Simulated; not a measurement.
All numbers below come from DFT PBE, scalar-relativistic, plane waves, PAW. Cutoff 420 eV, Γ-centred meshes of about 0.25 Å⁻¹ or finer for metals and 0.3 Å⁻¹ for insulators (2π included), Gaussian smearing. No spin polarisation.

These are static total energies at zero pressure.

Two relaxed structures of NaAl₂O₃:

A.

```
Na Al O
1.0
     4.87572   -2.91640    0.00000
     4.87572    2.91640    0.00000
     0.00000    0.00000    5.05542
Na Al O
2 4 6
Direct
  0.83047 0.16953 0.98214
  0.16953 0.83047 0.48214
  0.19202 0.48699 0.99560
  0.48699 0.19202 0.49560
  0.51301 0.80798 0.99560
  0.80798 0.51301 0.49560
  0.85509 0.60206 0.83754
  0.39794 0.14491 0.83754
  0.20635 0.79365 0.00999
  0.60206 0.85509 0.33754
  0.14491 0.39794 0.33754
  0.79365 0.20635 0.50999
```

B.

```
Na Al O
1.0
     2.92897    0.00000    0.00000
    -1.46449    2.53657    0.00000
     0.00000    0.00000   11.82645
Na Al O
1 2 3
Direct
  0.00000 0.00000 0.00000
  0.33333 0.66667 0.61594
  0.66667 0.33333 0.38406
  0.00000 0.00000 0.50000
  0.33333 0.66667 0.32677
  0.66667 0.33333 0.67323
```

Task: Which is lower in energy, and by how much?

Result: A is lower, by 74 meV/atom. A has space group Cmc2_1 (No. 36), 12.0 Å³/atom and no gap on its mesh; B has space group P-3m1 (No. 164), 14.6 Å³/atom and no gap. Counting O atoms around Al and Na (those within 1.25 times the shortest such distance or 1.15 times the sum of covalent radii, 1.27 where that leaves under three; a plus sign parts nearer from farther groups; the shortest distance is added where it exceeds 1.18 times the sum of covalent radii), A has Na 1+1+3, Al 4 and B has Na 6+6 from 4.2 Å, Al 3+3. In A, Na has 1 O at 2.20 Å, 1 O at 2.40 Å, 3 O at 2.63–2.68 Å, 6 Al at 3.10–3.21 Å, 2 O at 3.21 Å and 2 Na at 3.21 Å; Al is surrounded by 4 O at 1.78–1.91 Å, 3 Al at 3.06–3.13 Å and 3 Na at 3.10–3.21 Å; O on a site of symmetry 1 is surrounded by 3 Al at 1.86–1.91 Å and 1 Na at 2.63 Å; 1 more site not described. In B, Na is surrounded by 6 Na at 2.93 Å; around Al lie 3 O at 1.82 Å and 3 O at 2.18 Å; around O on a site of symmetry -3m lie 6 Al at 2.18 Å; 1 more site not described. Both come from trial cells of a structure search, whose lowest cell (P1, 15.6 Å³/atom) lies 38 meV/atom below the lower of the two.

Weakly bound directions are ill-defined at this level, which has no dispersion term (P-3m1), and this can change margins and order among such cells. In P-3m1 an odd number of electrons in the primitive cell allows no gap without spin; a larger cell or a magnetic state could open one. Trial moments fell under 0.15 μB along the way in Cmc2_1 and P-3m1; another start might hold them. With atoms moved at random, B (by 112 meV/atom) fell into a lower structure. A had no clear such test and can be a saddle point. Some types were kept out of the candidates beforehand, so the set may lack a known form.

Wall times with 6 to 12 atoms in the input, where recorded: PBE single point (4 runs), 3.5 to 27 s each; PBE cell relaxation (3 runs), 23 s to 10 min each. They ran on one thread of Intel Xeon 6975P-C (Granite Rapids). Launch command: `dft run input.yaml --threads 1 --pin off --max-ram 2560MiB --backend cpu --events-out ev --progress --plain --runs-dir out`. This isn't a like-for-like benchmark. The hosts were shared, and the program was a development build.
